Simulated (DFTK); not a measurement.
# AlIn (P1) in DFTK: single point with PBE

Aim: the single point of AlIn with PBE.

Everything below comes from runs of DFTK 0.8.2. Logs are shortened: lines on timing, memory, paths and dates and some standing lists are left out, and cuts for length are marked.

## (1) The cell of the first run

The typed cell holds 2 atoms: a = 3.054 Å, b = 3.054 Å, c = 5.828 Å, α = 90.00°, β = 90.00°, γ = 120.00°.

The cell was built by a generator and needn't be a form met in nature.

## (2) Single point, PBE (atoms moved at random, drawn with an rms of 0.05 Å)

File run.jl:

```julia
using DFTK
using PseudoPotentialData
using Unitful, UnitfulAtomic
using LinearAlgebra, Printf
include("save.jl")
disable_threading()

# lattice vectors are the columns
lattice = austrip(1u"Å") * [       3.05413       -1.52707            0.0;
                      0.0        2.64496            0.0;
                      0.0            0.0        5.82802]
symbols   = [:Al, :In]
positions = [[0.008601, 0.018711, 0.004997],
             [0.01233, 0.001839, 0.506879]]
pseudopotentials = PseudoFamily("dojo.nc.sr.pbe.v0_4_1.standard.upf")
elements = Dict(s => ElementPsp(s, pseudopotentials) for s in unique(symbols))
atoms    = [elements[s] for s in symbols]

build_model(lattice, positions; symmetries=true) =
    model_DFT(lattice, atoms, positions;
              functionals=PBE(),
              temperature=austrip(0.05u"eV"),
              smearing=Smearing.FermiDirac(),
              symmetries)
Ecut  = 35.0  # hartree
kgrid = [10, 10, 5]
tol   = 1e-6
to_GPa = ustrip(uconvert(u"GPa", 1u"hartree/bohr^3"))

model = build_model(lattice, positions)
basis = PlaneWaveBasis(model; Ecut, kgrid)
display(basis)
scfres = self_consistent_field(basis;
                               tol,
                               nbandsalg=AdaptiveBands(model; n_bands_converge=13))
display(scfres.energies)
@printf "Fermi level: %.6f eV\n" ustrip(auconvert(u"eV", something(scfres.εF, NaN)))
forces = compute_forces_cart(scfres)
println("Forces (eV/Å)")
for (s, f) in zip(symbols, forces)
    @printf "%-3s %12.6f %12.6f %12.6f\n" s ustrip.(auconvert.(u"eV/Å", f))...
end
stress = compute_stresses_cart(scfres)
println("Stress (GPa)")
display(round.(stress * to_GPa; digits=4))
println("Levels at the first k-point (eV): ", round.(ustrip.(auconvert.(u"eV", scfres.eigenvalues[1][1:scfres.n_bands_converge])); digits=4))
save_scf!(scfres; forces, stress)
```

Potentials or basis: dojo.nc.sr.pbe.v0_4_1.standard.upf (PBE).

Run with:

```bash
julia --threads=1 run.jl  # save.jl only writes the numbers to a file and isn't shown; printed stress counts tension as positive; times include loading and compiling
```

Log:

```text
PlaneWaveBasis discretization:

    Ecut                 : 35.0 Ha
    fft_size             : (36, 36, 64), 82944 total points
    kgrid                : MonkhorstPack([10, 10, 5])
    num.   red. kpoints  : 500
    num. irred. kpoints  : 500

    Discretized Model(gga_x_pbe+gga_c_pbe, 3D):
        lattice (in Bohr)    : [5.77147   , -2.88574  , 0         ]
                               [0         , 4.99825   , 0         ]
                               [0         , 0         , 11.0134   ]
        unit cell volume     : 317.71 Bohr³

        atoms                : AlIn
        pseudopot. family    : PseudoFamily("dojo.nc.sr.pbe.v0_4_1.standard.upf")

        num. electrons       : 16
        spin polarization    : none
        temperature          : 0.0018375 Ha
        smearing             : DFTK.Smearing.FermiDirac()

        terms                : Kinetic()
                               AtomicLocal()
                               AtomicNonlocal()
                               Ewald(nothing)
                               PspCorrection()
                               Hartree()
                               Xc(gga_x_pbe, gga_c_pbe)
                               Entropy()
n     Energy            log10(ΔE)   log10(Δρ)   Diag   Δtime
---   ---------------   ---------   ---------   ----   ------
  1   -68.70222503342                   -0.97    4.8    75.3s
  2   -68.74881399107       -1.33       -1.43    1.9    42.6s
  3   -68.75012191232       -2.88       -1.82    2.8    46.2s
  4   -68.75028414851       -3.79       -2.37    2.0    45.7s
  5   -68.75029183168       -5.11       -2.86    1.8    40.2s
  6   -68.75029408447       -5.65       -3.10    2.2    49.6s
  7   -68.75029451518       -6.37       -3.71    1.2    35.2s
  8   -68.75029456786       -7.28       -4.06    2.4    49.7s
  9   -68.75029457228       -8.35       -4.30    1.4    37.0s
 10   -68.75029457457       -8.64       -5.78    2.0    48.5s
 11   -68.75029457459      -10.76       -5.69    4.8    74.8s
 12   -68.75029457459      -11.70       -6.43    1.6    43.9s
Energy breakdown (in Ha):
    Kinetic             42.5439825
    AtomicLocal         -62.0074771
    AtomicNonlocal      -14.3801913
    Ewald               -37.1071976
    PspCorrection       1.4810290
    Hartree             21.7920167
    Xc                  -21.0718154
    Entropy             -0.0006414

    total               -68.750294574593
Fermi level: 5.683122 eV
Forces (eV/Å)
Al     -0.001592     0.001912     0.034130
In      0.001592    -0.001911    -0.034133
Stress (GPa)
3×3 StaticArraysCore.SMatrix{3, 3, Float64, 9} with indices SOneTo(3)×SOneTo(3):
 -0.1726  -0.0039   0.0055
 -0.0039  -0.1712  -0.0067
  0.0055  -0.0067   0.8881
Levels at the first k-point (eV): [-9.2603, -9.0906, -9.0906, -8.7198, -8.7197, -3.8863, 0.1653, 1.786, 13.2466, 14.9466, 15.8381, 15.8417, 17.5929]
```

Wall time 24 min (1 thread of Intel Xeon Platinum 8488C (Sapphire Rapids), shared host); peak memory 6.3 GiB.

What came out:

```
Free energy            : -1870.7908 eV
Pressure               : -0.2 GPa
Largest force          : 0.034 eV/Å
Band gap on the k mesh : none (metal or under the smearing width)
```

Forces in eV/Å, atoms in the order of the input:
```
Al  -0.002  0.002  0.034
In   0.002 -0.002 -0.034
```

Levels at points of the mesh, in eV from the Fermi level:
| k point | band 5 | band 6 | band 7 | band 8 | band 9 | band 10 | band 11 | band 12 |
| --- | --- | --- | --- | --- | --- | --- | --- | --- |
| (0.00, 0.00, 0.00) | -14.40 | -9.57 | -5.52 | -3.90 | 7.56 | 9.26 | 10.15 | 10.16 |
| (-0.50, 0.00, 0.00) | -14.22 | -4.17 | -3.50 | -0.51 | 0.15 | 0.20 | 3.50 | 5.91 |
| (0.00, -0.50, 0.00) | -14.22 | -4.17 | -3.50 | -0.51 | 0.15 | 0.21 | 3.50 | 5.91 |
| (-0.50, -0.50, 0.00) | -14.22 | -4.17 | -3.50 | -0.51 | 0.15 | 0.21 | 3.50 | 5.91 |
